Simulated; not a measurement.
Method: DFT PBE, scalar-relativistic, plane waves, PAW, and for the lanthanide a 4f-in-core norm-conserving potential. Settings: cutoff 690 eV, Γ-centred meshes spaced at most about 0.3 Å⁻¹, and about 0.25 Å⁻¹ or finer for metals (2π included), Gaussian smearing. No spin polarisation in the final relaxations.

These are static total energies at zero pressure.

Two forms of TbS were relaxed alike.

A.

```
CELL_PARAMETERS angstrom
3.41314 0.00000 0.00000
0.00000 3.41314 0.00000
0.00000 0.00000 3.41314
ATOMIC_POSITIONS crystal
Tb 0.50000 0.50000 0.50000
S 0.00000 0.00000 0.00000
```

B.

```
CELL_PARAMETERS angstrom
0.00000 3.07038 3.07038
3.07038 0.00000 3.07038
3.07038 3.07038 0.00000
ATOMIC_POSITIONS crystal
Tb 0.00000 0.00000 0.00000
S 0.25000 0.25000 0.25000
```

Task: Which would you expect to be lower, and how large is the difference?

Result: A is lower, by 80 meV/atom. A has the caesium chloride type, space group Pm-3m (No. 221), 19.9 Å³/atom and no gap on its mesh; B has the zinc blende type, space group F-43m (No. 216), 28.9 Å³/atom and no gap. Counting S atoms around Tb (those within 1.25 times the shortest such distance or 1.15 times the sum of covalent radii, 1.27 where that leaves under three), A has Tb 8 and B has Tb 4. The denser one is the lower, and pressure would at first widen the difference. In A, Tb is surrounded by 8 S at 2.96 Å and 6 Tb at 3.41 Å; S is surrounded by 8 Tb at 2.96 Å and 6 S at 3.41 Å. In B, Tb is surrounded by 4 S at 2.66 Å; S has 4 Tb at 2.66 Å. Both come from invented guesses. A third cell relaxed alike, in Fm-3m, lies 0.35 eV/atom below the lower of the two. The part of the Crystallography Open Database at hand lists TbS in space group No. 225; sharing a group (Fm-3m) doesn't make a cell the listed structure.

In Pm-3m, F-43m an odd number of valence electrons (the lanthanide is held trivalent, its 4f shell in the core) allows no gap without spin; another valence of the lanthanide, a larger cell or a magnetic state could open one. A magnetic state wasn't ruled out in cells without spin, among them Pm-3m. Cells relaxed within their symmetry can be saddle points.

The lanthanide is trivalent by construction, without f bands, f moments or other valences.

Run times: 3 of the runs behind this (PBE cell relaxation; inputs of 2 atoms) needed 19 s to 3 min of wall time each, on one thread of Intel Xeon at 2.7 GHz. Launch command: `dft run input.yaml --threads 1 --pin off --max-ram 2560MiB --backend cpu --events-out ev --progress --plain --runs-dir out`. The hosts were shared with other jobs. The program was a development build.
